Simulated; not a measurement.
Level of theory: DFT PBE, scalar-relativistic, plane waves, PAW. Settings: cutoff 420 eV, Γ-centred meshes spaced at most about 0.3 Å⁻¹, and about 0.25 Å⁻¹ or finer for metals (2π included), Gaussian smearing. No spin polarisation.

These are static total energies at zero pressure.

Question: Which of these relaxed structures of Nb₂SiO₂ is the lowest in energy?
A.

```
CELL_PARAMETERS angstrom
-1.72569 1.72569 5.37133
1.72569 -1.72569 5.37133
1.72569 1.72569 -5.37133
ATOMIC_POSITIONS crystal
Nb 0.36627 0.36627 0.00000
Nb 0.63374 0.63374 0.00000
Si 0.00000 0.00000 0.00000
O 0.75000 0.25000 0.50000
O 0.25000 0.75000 0.50000
```

B.

```
CELL_PARAMETERS angstrom
1.50077 0.86647 9.99122
-1.50077 0.86647 9.99122
0.00000 -1.73294 9.99122
ATOMIC_POSITIONS crystal
Nb 0.59382 0.59382 0.59382
Nb 0.40618 0.40618 0.40618
Si 0.00000 0.00000 0.00000
O 0.11013 0.11013 0.11013
O 0.88987 0.88987 0.88987
```

C.

```
CELL_PARAMETERS angstrom
3.01539 0.00000 0.00000
-1.50769 2.61140 0.00000
0.00000 0.00000 19.23202
ATOMIC_POSITIONS crystal
Nb 0.66667 0.33333 0.35661
Nb 0.33333 0.66667 0.64340
Nb 0.66667 0.33333 0.14339
Nb 0.33333 0.66667 0.85660
Si 0.33333 0.66667 0.25000
Si 0.66667 0.33333 0.75000
O 0.33333 0.66667 0.41605
O 0.66667 0.33333 0.58395
O 0.33333 0.66667 0.08395
O 0.66667 0.33333 0.91605
```

Answer: A. The next of these, C, lies 19 meV/atom higher. Forms: A I4/mmm; C P6_3/mmc; B R-3m. All come from invented guesses.

The k mesh leaves some 4 meV/atom of noise in the energy of each metallic cell. Weakly bound directions are ill-defined at this level, which has no dispersion term (P6_3/mmc, R-3m), and this can change margins and order among such cells. A magnetic state wasn't ruled out in cells without spin, among them I4/mmm, P6_3/mmc, R-3m. Cells relaxed within their symmetry can be saddle points. Some candidate types were left out of the draw beforehand, so a known form may be missing.
